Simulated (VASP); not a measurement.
# NaF in VASP: notebook, part 3 of 3

VASP 6.6.1. The steps go on from the part before.

## Step 5: Work function, PBE

File INCAR:

```
SYSTEM = NaF
PREC = Accurate ; ENCUT = 520
EDIFF = 1E-6 ; ISMEAR = 0
SIGMA = 0.03 ; LREAL = .False.
LASPH = .True. ; NELM = 100
ALGO = Normal ; ISIF = 2
LWAVE = .False. ; LCHARG = .True.
LDIPOL = .True. ; IDIPOL = 3
DIPOL = 0.5 0.5 0.500 ; GGA = PE
LVHAR = .True. ; LVACPOTAV = .True.
KPAR = 2
```

File KPOINTS:

```
Automatic mesh
0
Gamma
  3 3 1
  0 0 0
```

File POSCAR:

```
NaF                                     
1.0
    3.3190602400      0.0000000000      0.0000000000
    0.0000000000      3.3190602400      0.0000000000
    0.0000000000      0.0000000000     25.7346500000
  Na              F             
     6     6
Direct
     0.0000000000000000    0.0000000000000000    0.2724512925130756
     0.5000000000000000    0.5000000000000000    0.3630496917382812
     0.0000000000000000    0.0000000000000000    0.4543919067132710
     0.5000000000000000    0.5000000000000000    0.5456080932867291
     0.0000000000000000    0.0000000000000000    0.6369503082617187
     0.5000000000000000    0.5000000000000000    0.7275487074869245
     0.5000000000000000    0.5000000000000000    0.2714830209545543
     0.0000000000000000    0.0000000000000000    0.3632055289252945
     0.5000000000000000    0.5000000000000000    0.4544023327492872
     0.0000000000000000    0.0000000000000000    0.5455976672507128
     0.5000000000000000    0.5000000000000000    0.6367944710747055
     0.0000000000000000    0.0000000000000000    0.7285169790454457
```

Potentials or basis: VASP PAW PBE potentials, release 64 (Na_pv, F).

On the command line:

```bash
$ cat potpaw_PBE.64/Na_pv/POTCAR potpaw_PBE.64/F/POTCAR > POTCAR
$ mpirun -np 8 vasp_std > vasp.out
```

OUTCAR:

```text
SYSTEM = NaF
   PREC = Accurate
   ENCUT = 520
   EDIFF = 1E-6
   ISMEAR = 0
   LREAL = .False.
   LASPH = .True.
   NELM = 100
   ISIF = 2
   GGA = PE

 ion  position               nearest neighbor table
   1  0.000  0.000  0.272-   8 2.34   7 2.35   7 2.35   7 2.35   7 2.35
   2  0.500  0.500  0.363-   8 2.35   8 2.35   8 2.35   8 2.35
   3  0.000  0.000  0.454-   8 2.35   9 2.35   9 2.35   9 2.35   9 2.35  10 2.35
   4  0.500  0.500  0.546-  11 2.35  10 2.35  10 2.35  10 2.35  10 2.35   9 2.35
   5  0.000  0.000  0.637-  11 2.35  11 2.35  11 2.35  11 2.35
   6  0.500  0.500  0.728-  11 2.34  12 2.35  12 2.35  12 2.35  12 2.35
   7  0.500  0.500  0.271-   1 2.35   1 2.35   1 2.35   1 2.35
   8  0.000  0.000  0.363-   1 2.34   3 2.35   2 2.35   2 2.35   2 2.35   2 2.35
   9  0.500  0.500  0.454-   3 2.35   3 2.35   3 2.35   3 2.35   4 2.35
  10  0.000  0.000  0.546-   4 2.35   4 2.35   4 2.35   4 2.35   3 2.35
  11  0.500  0.500  0.637-   6 2.34   4 2.35   5 2.35   5 2.35   5 2.35   5 2.35
  12  0.000  0.000  0.729-   6 2.35   6 2.35   6 2.35   6 2.35

  LATTYP: Found a simple tetragonal cell.
[... 360 lines left out ...]

  FORCE on cell =-STRESS in cart. coord.  units (eV):
  Direction    XX          YY          ZZ          XY          YZ          ZX
  --------------------------------------------------------------------------------------
  -------------------------------------------------------------------------------------
  Total       -1.0479624     -1.0479624     -0.0804882      0.0000000     -0.0000000     -0.0000000
  in kB       -5.9225368     -5.9225368     -0.4548771      0.0000000     -0.0000000     -0.0000000
  external PRESSURE =      -4.0999835 kB  Pullay stress =       0.0000000 kB

 VOLUME and BASIS-vectors are now :
 -----------------------------------------------------------------------------
  energy-cutoff  :      520.00
  volume of cell :      283.50
      direct lattice vectors                 reciprocal lattice vectors
     3.319060240  0.000000000  0.000000000     0.301290103  0.000000000  0.000000000
     0.000000000  3.319060240  0.000000000     0.000000000  0.301290103  0.000000000
     0.000000000  0.000000000 25.734650000     0.000000000  0.000000000  0.038858115

 POSITION                                       TOTAL-FORCE (eV/Angst)
 -----------------------------------------------------------------------------------
      0.00000      0.00000      7.01144         0.000000      0.000000     -0.005107
      1.65953      1.65953      9.34296        -0.000000      0.000000     -0.004056
      0.00000      0.00000     11.69362        -0.000000      0.000000      0.002420
      1.65953      1.65953     14.04103        -0.000000     -0.000000     -0.002420
      0.00000      0.00000     16.39169        -0.000000     -0.000000      0.004056
      1.65953      1.65953     18.72321        -0.000000     -0.000000      0.005107
      1.65953      1.65953      6.98652        -0.000000     -0.000000     -0.003172
      0.00000      0.00000      9.34697        -0.000000      0.000000     -0.005442
      1.65953      1.65953     11.69388        -0.000000      0.000000     -0.005820
      0.00000      0.00000     14.04077        -0.000000     -0.000000      0.005820
      1.65953      1.65953     16.38768        -0.000000     -0.000000      0.005442
      0.00000      0.00000     18.74813        -0.000000      0.000000      0.003172
 -----------------------------------------------------------------------------------
    total drift:                                0.000000      0.000000      0.000000

  FREE ENERGIE OF THE ION-ELECTRON SYSTEM (eV)
  ---------------------------------------------------
  free  energy   TOTEN  =       -51.0307792771 eV

  energy  without entropy=      -51.0307792771  energy(sigma->0) =      -51.03077928

 vacuum level on the upper side and lower side of the slab         2.519         2.519
```

Run time: 18 s. Hardware: 8 MPI ranks of Intel Xeon 6975P-C (Granite Rapids), shared host; peak memory 0.23 GiB.

Results:

```yaml
Free_energy: -51.0308 eV
Largest_force: 0.006 eV/Å
Band_gap_on_the_k_mesh: 5.66 eV, direct
Ionisation_potential_of_the_upper_face: 6.79 eV
```

Forces in eV/Å, atoms in the order of the input:
```
Na   0.000  0.000 -0.005
Na   0.000  0.000 -0.004
Na   0.000  0.000  0.002
Na   0.000  0.000 -0.002
Na   0.000  0.000  0.004
Na   0.000  0.000  0.005
F    0.000  0.000 -0.003
F    0.000  0.000 -0.005
F    0.000  0.000 -0.006
F    0.000  0.000  0.006
F    0.000  0.000  0.005
F    0.000  0.000  0.003
```

Levels at points of the mesh, in eV from the valence-band top:
```
           k point  band 38  band 39  band 40  band 41  band 42  band 43  band 44  band 45  band 46  band 47
(0.00, 0.00, 0.00)    -0.10    -0.01    -0.01     0.00     0.00     5.66     5.74     6.46     7.20     7.23
```

Caveat: the k mesh is coarse (spacing up to 0.63 Å⁻¹), so the values aren't converged.

## Step 6: Summary

| level | k mesh | grid for exact exchange (PRECFOCK) | screening parameter | mesh quality | gap on the mesh (eV) | largest force (eV/Å) |
| --- | --- | --- | --- | --- | --- | --- |
| PBE | 8 × 8 × 1 | - | - | not flagged | 5.66 | 0.01 |
| HSE06 | 6 × 6 × 1 | Fast | 0.2 1/A | not flagged | 7.44 | 0.07 |
| PBE | 12 × 12 × 1 | - | - | not flagged | 5.67 | 0.01 |
| PBE | 3 × 3 × 1 | - | - | coarse | 5.66 | 0.01 |

Alike in all rows: task work function; potentials or basis VASP PAW PBE potentials, release 64 (Na_pv, F); no spin polarisation; cell as given; cutoff (eV) 520; smearing gaussian 0.03 eV.

Caveats: some runs use coarse meshes; the PAW data sets were made with another functional, which shifts forces and pressure a little (some runs).

Absolute energies hang on the potentials; compare differences alone.
